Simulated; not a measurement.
**What DFT gives for LuAu**

```yaml
crystal:
  lattice:
    - [3.55807, 0.00000, 0.00000]
    - [0.00000, 3.55807, 0.00000]
    - [0.00000, 0.00000, 3.55807]
  atoms:
    - { symbol: Au, position: [0.00000, 0.00000, 0.00000] }
    - { symbol: Lu, position: [0.50000, 0.50000, 0.50000] }
```

Level: LDA, no spin polarisation; 420 eV; 7×7×7 Γ-centred mesh; methfessel-paxton occupations (width 0.0324 eV); the program, fixed geometry.

Electronic structure: It is a metal, with about 1.1 states/eV a cell as the mean within 0.25 eV of the Fermi level, mostly Lu d (61 %).
Formation energy: -0.80 eV an atom against the elements' usual phases (free molecules for gases, crystals otherwise, with no correction for O₂ or N₂), so it is bound against them; other compounds may still compete. Relaxing would lower it.
Charges: Bader charges in e: Lu +1.53, Au -1.53. In the mean Lu gives up most and Au takes most.
Contacts: Au–Lu at 3.08 Å: least valence density 0.19 e/Å³ and ELF 0.20 there. Au–Au at 3.56 Å: least valence density 0.14 e/Å³ and ELF 0.23 there. Lu–Lu at 3.56 Å: least valence density 0.09 e/Å³ and ELF 0.12 there. Both are smooth PAW fields, read partly inside the augmentation spheres.
Forces: The forces vanish by the symmetry of the sites.

Origin: a known structure type with other elements, at an estimated volume, so it need not be a known compound.

The run behind this (2 atoms in its input) took 8.2 s (wall time) on one thread (processor not recorded). The program was a development build.
